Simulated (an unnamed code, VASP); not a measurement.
One calculation of BeSe, two programs

```
Be Se
1.0
     0.00000    2.56607    2.59301
     2.56607    0.00000    2.59301
     2.56607    2.56607    0.00000
Be Se
1 1
Direct
  0.00000 0.00000 0.00000
  0.25000 0.25000 0.25000
```

Change from the starting cell: epitaxial_xy strain -0.6%.

Alike in both runs: task single point; functional HSE06; k mesh 6 × 6 × 6; no spin polarisation.

|  | VASP | unnamed code |
| --- | --- | --- |
| version | VASP 6.6.1 | unnamed code |
| potentials or method | VASP PAW PBE potentials, release 64 (Be, Se) | plane waves, PAW |
| plane-wave cutoff (eV) | 520 | 420 |
| occupations | gaussian, width 0.01 eV | fixed |
| valence electrons in the cell | 8 | 18 |

VASP gave:

```
gap on the k mesh at the Fermi level (eV)       : 3.44
pressure (GPa)                                  : -0.2
largest component of the traceless stress (GPa) : 0.60
```

Estimate the unnamed code's values.

gap on the k mesh at the Fermi level (eV): 3.43; pressure (GPa): -0.1; largest component of the traceless stress (GPa): 0.60.

The two sets of potentials don't hold the same shells in valence. The unnamed code warned: «stress_exchange_threshold_loose».

Caveats: the PAW data sets were made with another functional, which shifts forces and pressure a little (VASP). A k mesh can miss the band edges.

How long it took:

|  | VASP | unnamed code |
| --- | --- | --- |
| wall time | not given | 23 s |
| run on | 1 core | 4 threads |
| processor | Intel Xeon 6975P-C (Granite Rapids) | not recorded |
| launch command | `mpirun -np 1 vasp_std > vasp.out` | `dft run input.yaml --threads 4 --pin off --max-ram 3686MiB --backend cpu --events-out ev --progress --plain --runs-dir out` |

Each run was timed once on a host shared with other jobs, which can slow it. A time includes anything else that the run computed. The unnamed code was a development build.
